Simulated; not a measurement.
Theory: DFT PBE, scalar-relativistic, plane waves, PAW. Settings: cutoff 420 eV, Γ-centred meshes spaced at most about 0.3 Å⁻¹, and about 0.25 Å⁻¹ or finer for metals (2π included), Gaussian smearing. No spin polarisation.

These are static total energies at zero pressure.

Compare these two cells of LuNb2Br3, each relaxed at this level.

A.

```cif
data_structure
_symmetry_space_group_name_H-M 'P6/mmm'
_symmetry_Int_Tables_number 191
_cell_length_a 6.0863
_cell_length_b 6.0863
_cell_length_c 4.3325
_cell_angle_alpha 90.000
_cell_angle_beta 90.000
_cell_angle_gamma 120.000
_cell_volume 138.99
loop_
_atom_site_label
_atom_site_type_symbol
_atom_site_symmetry_multiplicity
_atom_site_Wyckoff_symbol
_atom_site_fract_x
_atom_site_fract_y
_atom_site_fract_z
_atom_site_occupancy
Lu1 Lu 1 a 0.00000 0.00000 0.00000 1
Nb1 Nb 2 c 0.66667 0.33333 0.00000 1
Br1 Br 3 g 0.50000 0.50000 0.50000 1
```

B.

```cif
data_structure
_symmetry_space_group_name_H-M 'P-3m1'
_symmetry_Int_Tables_number 164
_cell_length_a 4.7112
_cell_length_b 4.7112
_cell_length_c 6.9674
_cell_angle_alpha 90.000
_cell_angle_beta 90.000
_cell_angle_gamma 120.000
_cell_volume 133.92
loop_
_atom_site_label
_atom_site_type_symbol
_atom_site_symmetry_multiplicity
_atom_site_Wyckoff_symbol
_atom_site_fract_x
_atom_site_fract_y
_atom_site_fract_z
_atom_site_occupancy
Lu1 Lu 1 a 0.00000 0.00000 0.00000 1
Nb1 Nb 2 d 0.66667 0.33333 0.56300 1
Br1 Br 2 d 0.66667 0.33333 0.16446 1
Br2 Br 1 b 0.00000 0.00000 0.50000 1
```

Task: Which form is favoured at zero pressure, and by what margin per atom?

Result: B is lower, by 255 meV/atom. A has space group P6/mmm (No. 191), 23.2 Å³/atom and no gap on its mesh; B has space group P-3m1 (No. 164), 22.3 Å³/atom and no gap. Counting Br atoms around Lu and Nb (those within 1.25 times the shortest such distance or 1.15 times the sum of covalent radii, 1.27 where that leaves under three; a plus sign parts nearer from farther groups; the shortest distance is added where it exceeds 1.18 times the sum of covalent radii), A has Lu 12 from 3.7 Å, Nb 6 and B has Lu 6+2, Nb 4+3. The denser one is the lower, and pressure would at first widen the difference. Even the lower one lies +0.18 eV/atom against the reference forms of the elements (uncorrected), so neither is stable at this level. In A, Lu is surrounded by 6 Nb at 3.51 Å and 12 Br at 3.74 Å; around Nb lie 6 Br at 2.79 Å, 3 Lu at 3.51 Å and 3 Nb at 3.51 Å; around Br lie 4 Nb at 2.79 Å, 4 Br at 3.04 Å and 4 Lu at 3.74 Å. In B, Lu has 6 Br at 2.95 Å and 2 Br at 3.48 Å; around Nb lie 4 Br at 2.76–2.78 Å, 3 Nb at 2.86 Å and 3 Br at 3.32 Å; around Br on a site of symmetry 3m lie 1 Nb at 2.78 Å, 3 Lu at 2.95 Å, 3 Nb at 3.32 Å and 6 Br at 3.56–3.59 Å; 1 more site not described. Both come from invented guesses.

Cells relaxed within their symmetry can be saddle points.
